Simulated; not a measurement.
Level of theory: DFT PBE, scalar-relativistic, plane waves, PAW. All cells share a 420 eV cutoff and Γ-centred k meshes spaced at most about 0.3 Å⁻¹ (about 0.25 or finer for metals, 2π included). No spin polarisation.

All energies are static (0 K, no zero-point motion).

Two relaxed structures of LaLu2N3:

A.

```xyz
6
Lattice="-1.7386 2.4885 5.2919 1.7386 -2.4885 5.2919 1.7386 2.4885 -5.2919" Properties=species:S:1:pos:R:3 pbc="T T T"
La    0.0000    0.0000    0.0000
Lu    0.0000    0.0000    3.4977
Lu    0.0000    0.0000    7.0861
N     0.0000    2.4885    0.0000
N     0.0000    2.4885    3.3763
N     1.7386    0.0000    1.9156
```

B.

```xyz
12
Lattice="3.0315 -5.2580 0.0000 3.0315 5.2580 0.0000 -2.0146 0.0000 5.7270" Properties=species:S:1:pos:R:3 pbc="T T T"
La    3.0315    3.4978    0.0000
La    3.0315   -3.4978    0.0000
Lu   -1.0073    0.0000    2.8635
Lu    2.0243    1.7051    2.8635
Lu    2.0243   -1.7051    2.8635
Lu    3.0315    0.0000    0.0000
N     3.9982    1.6725    1.5135
N     0.0503    1.6725    4.2135
N     0.0503   -1.6725    4.2135
N     3.9982   -1.6725    1.5135
N     2.9470    0.0000    4.2234
N     1.1015    0.0000    1.5037
```

Task: Which is lower in energy, and by how much?

Result: B is lower, by 12 meV/atom. A has La and Lu ordered on rock salt sites, space group Immm (No. 71), 15.3 Å³/atom and no gap on its mesh; B has La and Lu ordered on rock salt sites, space group C2/m (No. 12), 15.2 Å³/atom and a gap of 0.11 eV. In A, La has 6 N at 2.49–2.59 Å, 2 La at 3.48 Å and 10 Lu at 3.50–3.53 Å; Lu is surrounded by 6 N at 2.35–2.50 Å, 7 Lu at 3.48–3.59 Å and 5 La at 3.50–3.53 Å; N on a site of symmetry mmm has 2 La at 2.49 Å and 4 Lu at 2.50 Å; 1 more site not described. In B, around La lie 6 N at 2.56 Å, 3 La at 3.49–3.52 Å and 9 Lu at 3.50–3.53 Å; Lu on a site of symmetry 2/m has 6 N at 2.40–2.51 Å, 8 Lu at 3.48–3.55 Å and 4 La at 3.51 Å; N on a site of symmetry 1 has 4 Lu at 2.39–2.54 Å and 2 La at 2.56 Å; 3 more sites not described. Both come from invented guesses. The lowest form computed isn't among them: it has La and Lu ordered on rock salt sites, space group P-3m1 (No. 164), 15.1 Å³/atom and lies 13 meV/atom below the best shown.

The k mesh leaves some 4 meV/atom of noise in the energy of each metallic cell. Kohn–Sham gaps at this level usually fall short of measured ones. Cells relaxed within their symmetry can be saddle points. Some structure types and database cells were kept out of the candidates from the start, so a known form may be missing.
